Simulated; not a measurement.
Relaxed sheet of ZrTeSe (a trial structure of the 1H type), cell area A = 12.286 Å²:

```xyz
3
Lattice="3.7666 0.0000 0.0000 -1.8833 3.2619 0.0000 0.0000 0.0000 32.0000" Properties=species:S:1:pos:R:3 pbc="T T F"
Zr    0.0000    0.0000   16.1334
Se    0.0000    2.1746   17.7077
Te    0.0000    2.1746   14.1589
```

Theory: DFT PBE+D3(BJ), scalar-relativistic, plane waves, PAW. Plane waves to 420 eV, a k mesh through Γ of 12×12×1 on the computed 3-atom cell and Gaussian smearing (0.02 eV); no spin polarisation. The sheet is isolated along c (Coulomb cut-off).

Under biaxial strain, atoms relaxed, stress positive in compression; ΔE is the free energy at this smearing, of which the stress is the derivative:

```csv
strain (%),σxx (N/m),σyy (N/m),ΔE (meV/cell),thickness (Å)
-2,1.830,1.830,27.03,3.597
+2,-1.612,-1.612,25.63,3.503
```

(1) Which in-plane elastic constants follow from the stresses?

(2) Do the energies agree?

(3) The unstrained thickness between the outer atoms is 3.549 Å. How does it respond?

Answers

(1) With εxx = εyy = ε the tension along x is (C11 + C12)ε. The central difference gives C11 + C12 = (1.830 − (-1.612))/0.04 = 86.0 N/m and C22 + C12 = 86.0 N/m. The layer modulus for a change of area, (C11 + C22 + 2C12)/4, is 43.0 N/m.

(2) The second difference [ΔE(−ε) + ΔE(+ε)]/(A·ε²) = (27.03 + 25.63) meV/(12.286 Å² × 0.0004) × 16.02 N/m per eV/Å² = 171.7 N/m should equal C11 + C22 + 2C12 = 172.1 N/m; they differ by 0.3 %, so the two routes agree. The stress in compression and in tension differ in size because of the third-order constants.

(3) d ln t/dε = (3.503 − 3.597)/(3.549 × 0.04) = -0.66: the sheet thins as it is stretched, as its bonds turn towards the plane.

Wall times with 3 atoms in the input, where recorded: PBE+D3(BJ) relaxation (5 runs), 37 to 52 s each; PBE+D3(BJ) cell relaxation, 54 s. They ran on one thread (processor not recorded). The times give a sense of scale, and aren't a controlled comparison. The program was a development build.
